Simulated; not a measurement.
# Field gradients at the nuclei in SnI4

The cell is a structure deposited in the COD whose atoms were relaxed with PBE, the cell held.

Space group Pa-3 (No. 205); a = 12.2600 Å.

```
site  Wyckoff  site symmetry       x       y       z
  Sn       8c            .3.  0.1292  0.1292  0.1292
  I9       8c            .3.  0.2565  0.2565  0.2565
 I17      24d              1  0.0051  0.9991  0.2577
```

One atom of each set is listed.

The numbers come from a DFT calculation (r2SCAN, plane waves and PAW, scalar-relativistic, 500 eV cutoff, Γ-centred 3×3×3 k-points, Fermi–Dirac smearing 0.02 eV).

V_zz is the principal component of the electric field gradient with the largest magnitude, η = (V_xx − V_yy)/V_zz and C_Q = eQV_zz/h.

I-127: I = 5/2, Q = -688.2 mb. Nuclear quadrupole moments: year-2017 set (Pyykkö).

| site | atoms | first shell | V_xx, V_yy, V_zz (10²¹ V/m²) | η | C_Q (MHz) |
| --- | --- | --- | --- | --- | --- |
| Sn | 8 | 4 I at 2.70–2.71 Å | 0.21, 0.21, -0.42 | 0.00 | – |
| I9 | 8 | 1 Sn at 2.70 Å | -42.6, -42.6, 85.2 | 0.00 | -1417 |
| I17 | 24 | 1 Sn at 2.71 Å | -41.5, -42.3, 83.8 | 0.01 | -1395 |

An axis of threefold or higher order runs through Sn and I9, so V_zz lies along it and η is zero. At I17 V_zz points along its bond to Sn (within 1°).

Sn has no stable isotope with a ground-state quadrupole moment in the table, so no C_Q is given.

Without spin–orbit coupling the gradients at and beside I can be off by some per cent, at some sites by more. With these PAW files V_zz is typically within 2 to 3 % of all-electron values, but misses above 10 % occur on I, Sn.

Hardware: 4 threads of Arm Neoverse V1 (aarch64; 8 cores open to the job, memory cap 8.0 GiB, no GPU), a shared host with a load of 0.4 a core. Wall time 4.2 min, CPU time 16 min, peak memory 7.5 GiB.
